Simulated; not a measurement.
## PbO-type ThN

Computed with an electronic-structure code (plane waves, PAW, 420 eV cutoff): LDA, scalar-relativistic, no spin polarisation, 8×8×6 k-mesh, Gaussian smearing of 0.05 eV. The datasets are the program's generated set soft_2.

```cif
data_structure
_symmetry_space_group_name_H-M 'P4/nmm:1'
_symmetry_Int_Tables_number 129
_cell_length_a 4.0867
_cell_length_b 4.0867
_cell_length_c 5.8186
_cell_angle_alpha 90.000
_cell_angle_beta 90.000
_cell_angle_gamma 90.000
_cell_volume 97.17
loop_
_atom_site_label
_atom_site_type_symbol
_atom_site_symmetry_multiplicity
_atom_site_Wyckoff_symbol
_atom_site_fract_x
_atom_site_fract_y
_atom_site_fract_z
_atom_site_occupancy
Th1 Th 2 c 0.50000 0.00000 0.18852 1
N1 N 2 a 0.00000 0.00000 0.00000 1
```

This is a trial structure; measured cells of the compound in the Crystallography Open Database are in space group Fm-3m (rock salt).

Which orbitals carry the states at the Fermi level, and how many states are there?

Within 0.1 eV of it: Th 6d 64 %, Th 7s 13 %, Th 5f 12 % (shares among the projected shells). The density of states at the Fermi level is about 3.5 states/eV per cell, averaged over 0.3 eV.

Density of states (tetrahedra, averaged over 0.5 eV; states/eV per cell of 4 atoms; energy in eV from the Fermi level; projections on Löwdin-orthogonalised atomic orbitals, summed over sites):

```csv
E,total,Th 5f,Th 6d,N 2p,Th 7s,Th 6p
-5.60,0.0,0.0,0.0,0.0,0.0,0.0
-5.10,1.1,0.0,0.3,0.6,0.1,0.0
-4.60,4.1,0.2,1.1,2.2,0.3,0.1
-4.10,5.1,0.3,1.5,2.9,0.2,0.2
-3.60,7.5,0.4,2.1,4.4,0.1,0.4
-3.10,2.3,0.3,0.4,1.4,0.1,0.1
-2.60,2.7,0.4,0.3,1.8,0.1,0.1
-2.10,1.3,0.2,0.1,0.9,0.0,0.1
-1.60,0.1,0.0,0.0,0.0,0.0,0.0
-1.10,0.3,0.0,0.0,0.0,0.2,0.0
-0.60,1.2,0.1,0.3,0.1,0.5,0.1
-0.10,3.3,0.4,1.8,0.2,0.6,0.1
0.40,2.4,0.5,1.4,0.1,0.1,0.0
0.90,2.7,1.1,1.3,0.1,0.1,0.0
1.40,4.4,2.8,1.3,0.2,0.1,0.0
1.90,7.7,6.1,1.3,0.1,0.1,0.0
2.40,15.4,13.2,1.9,0.1,0.1,0.0
2.90,16.2,14.0,1.9,0.1,0.1,0.0
3.40,6.7,4.2,2.0,0.2,0.1,0.0
3.90,7.0,4.5,1.3,0.7,0.4,0.0
```

A formal count (Th⁴⁺, N³⁻) leaves 1 electron a formula unit beyond the anions' closed shells. It goes into the bands above the anion p states, which fits the metal found.

Scalar-relativistic only: spin–orbit splittings of the heavy atoms' levels are missing.

Timing: a run of the LDA single point behind this (4 atoms in its input) took 19 s of wall time on 4 threads of Arm Neoverse N1, with a peak memory of 0.55 GiB. The command was `dft run input.yaml --threads 4 --pin off --max-ram 4096MiB --backend cpu --events-out ev --progress --plain --runs-dir out`. The host was shared with other jobs. The program was a development build.
